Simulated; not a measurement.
Al2BP3 as one 6-atom ordering (I-4m2) on the zincblende lattice, relaxed with r2SCAN. Space group I-4m2 (No. 119), tetragonal; a = 3.612 Å, c = 16.035 Å in the conventional setting, 17.43 Å³ an atom. B has 4 P at 2.10 Å; P has 2 B at 2.10 Å and 2 Al at 2.33 Å; Al has 4 P at 2.32–2.33 Å; P has 4 Al at 2.32 Å.

```xyz
6
Lattice="-1.8058 1.8058 8.0174 1.8058 -1.8058 8.0174 1.8058 1.8058 -8.0174" Properties=species:S:1:pos:R:3 pbc="T T T"
B     0.0000    0.0000    0.0000
P     1.8058    0.0000    6.9367
Al    0.0000    0.0000    5.4599
P     0.0000    1.8058    4.0087
Al    0.0000    0.0000   10.5748
P     1.8058    0.0000    1.0807
```

The questions ask for values computed with an electronic-structure code on this geometry. Spin-unpolarised throughout. Whether this structure exists isn't addressed.

Q: Is there a gap with r2SCAN, and of what kind?

A: With r2SCAN the valence top lies at Γ and the conduction bottom at M, 1.17 eV higher; the smallest vertical gap, at Γ, is 1.35 eV.

Q: Estimate the gap with PBE on 10×10×10.

A: With PBE the valence top lies at Γ and the conduction bottom at M, 0.91 eV higher; the smallest vertical gap, at Γ, is 1.09 eV. The gap differs by -0.26 eV from r2SCAN's.

Q: What does HSE06 give for the gap (6×6×6 mesh)?

A: HSE06 gives an indirect gap of 1.63 eV, from Γ to M; the least direct gap is 1.85 eV at Γ. The gap differs by +0.46 eV from r2SCAN's.

Q: Roughly how does the cost of the HSE06 run (6×6×6) compare with r2SCAN's (10×10×10)?

A: About 14 times as much (7 core-minutes against 28 core-seconds, on 4 threads of AMD EPYC 9R45 96-Core Processor (Zen 5) (shared host)).

Q: How strongly does the crystal screen a field with clamped ions (r2SCAN)?

A: ε∞: 8.43 along x and y, 8.39 along z. Born charges, averaged over directions: B +1.11, P -2.27 to -1.55, Al +2.13 e.
